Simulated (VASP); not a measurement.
**TiSe: relaxation of cell and atoms with PBE**

TiSe:

```
Ti Se
1.0
     3.20359    0.00000    0.00000
     0.00000    3.20359    0.00000
     0.00000    0.00000    3.20359
Ti Se
1 1
Direct
  0.00000 0.00000 0.00000
  0.50000 0.50000 0.50000
```

The cell was built by a generator and needn't be a form met in nature.

* Program: VASP 6.6.1
* Task: relaxation of cell and atoms
* Functional: PBE
* Potentials or basis: VASP PAW PBE potentials, release 64 (Ti_sv, Se)
* Cutoff: 600 eV
* k mesh: 8 × 8 × 8
* Occupations: gaussian, width 0.05 eV
* Spin: no spin polarisation
* Further INCAR settings: ALGO = Fast; EDIFF = 1e-06; IBRION = 2; EDIFFG = -0.02; NSW = 40; ISIF = 3

The pressure after relaxing is 0.2 GPa and the band gap on the k mesh is none (metal or under the smearing width).

Final structure:
```xyz
2
Lattice="3.2036 0.0000 0.0000 0.0000 3.2036 0.0000 0.0000 0.0000 3.2036" Properties=species:S:1:pos:R:3 pbc="T T T"
Ti    0.0000    0.0000    0.0000
Se    1.6018    1.6018    1.6018
```

Levels at points of the mesh, in eV from the Fermi level:
| k point | band 7 | band 8 | band 9 | band 10 | band 11 | band 12 |
| --- | --- | --- | --- | --- | --- | --- |
| (0.00, 0.00, 0.00) | -1.80 | -1.66 | -1.66 | -1.66 | 1.33 | 1.33 |
| (0.50, 0.00, 0.00) | -2.51 | -2.51 | -0.96 | 1.52 | 2.04 | 3.59 |
| (0.50, 0.50, 0.00) | -5.97 | -1.85 | -0.03 | 0.27 | 0.27 | 0.97 |
| (0.50, 0.50, 0.50) | -6.23 | -6.23 | 2.25 | 2.25 | 2.41 | 2.41 |

Run time: 29 s on 1 thread of AMD EPYC 9R45 96-Core Processor (Zen 5), with other jobs on the host, peak memory 0.13 GiB.

Caveat: the relaxation stopped at its first step, so nothing moved.
